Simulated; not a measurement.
Calculated ¹⁷O NMR of the central transition for V2O5

Cell: a structure deposited in the COD, ions relaxed with PBE at fixed cell.

Space group Pmmn:1 (No. 59); a = 3.5450, b = 11.4980, c = 4.3450 Å.

```
site  Wyckoff  site symmetry       x       y       z
   V       4e            m..  0.0000  0.1485  0.8845
  O5       4e            m..  0.0000  0.3191  0.0053
  O9       2a            mm2  0.0000  0.0000  0.9958
 O11       4e            m..  0.0000  0.1450  0.5198
```

One atom of each set is listed.

All values are calculated (DFT, r2SCAN, plane waves and PAW, scalar-relativistic, 500 eV cutoff, Γ-centred 6×2×5 k-points, Fermi–Dirac smearing 0.02 eV), not measured.

¹⁷O has I = 5/2 and Q = -25.58 mb (Pyykkö 2018); at 23.5 T its Larmor frequency is ν₀ = 135.7 MHz. Only the quadrupole interaction is simulated: positions count from each site's isotropic chemical shift, and J coupling is left out, as are shift anisotropy and dipolar coupling, which fast spinning averages.

Q: Simulate the second-order pattern (fast magic-angle spinning, Gaussian broadening 0.05 kHz) of site O9 (2 V at 1.77 Å, angle 148°).

A: The calculation gives C_Q = 3.78 MHz and η = 0.11, so ν_Q = 0.567 MHz and the centre of gravity lies at -4.68 ppm (-0.635 kHz).

```json
{"offset (kHz)": "-1.642", "height": "0"}
{"offset (kHz)": "-1.575", "height": "4"}
{"offset (kHz)": "-1.508", "height": "7"}
{"offset (kHz)": "-1.442", "height": "7"}
{"offset (kHz)": "-1.375", "height": "7"}
{"offset (kHz)": "-1.308", "height": "7"}
{"offset (kHz)": "-1.241", "height": "8"}
{"offset (kHz)": "-1.174", "height": "8"}
{"offset (kHz)": "-1.107", "height": "9"}
{"offset (kHz)": "-1.040", "height": "32"}
{"offset (kHz)": "-0.973", "height": "84"}
{"offset (kHz)": "-0.906", "height": "76"}
{"offset (kHz)": "-0.839", "height": "57"}
{"offset (kHz)": "-0.772", "height": "51"}
{"offset (kHz)": "-0.705", "height": "48"}
{"offset (kHz)": "-0.638", "height": "48"}
{"offset (kHz)": "-0.571", "height": "49"}
{"offset (kHz)": "-0.505", "height": "52"}
{"offset (kHz)": "-0.438", "height": "57"}
{"offset (kHz)": "-0.371", "height": "68"}
{"offset (kHz)": "-0.304", "height": "100"}
{"offset (kHz)": "-0.237", "height": "95"}
{"offset (kHz)": "-0.170", "height": "28"}
{"offset (kHz)": "-0.103", "height": "0"}
```

At O9 V_zz points along the bisector of its two bonds (within 1°).

The largest force is 0.6 eV/Å, so the atoms aren't at the calculated equilibrium and relaxing them would move these values. The database entry as given showed forces above 3 eV/Å or a pressure above 30 GPa, though relaxing it moves no atom far.

The run took 33 s of wall time (33 s of CPU time) and 0.94 GiB at its peak, on 1 thread of Intel Xeon Platinum 8488C (Sapphire Rapids) (x86_64; 2 cores open to the job, memory cap 2.5 GiB, no GPU), a shared host with a load of 0.1 a core.
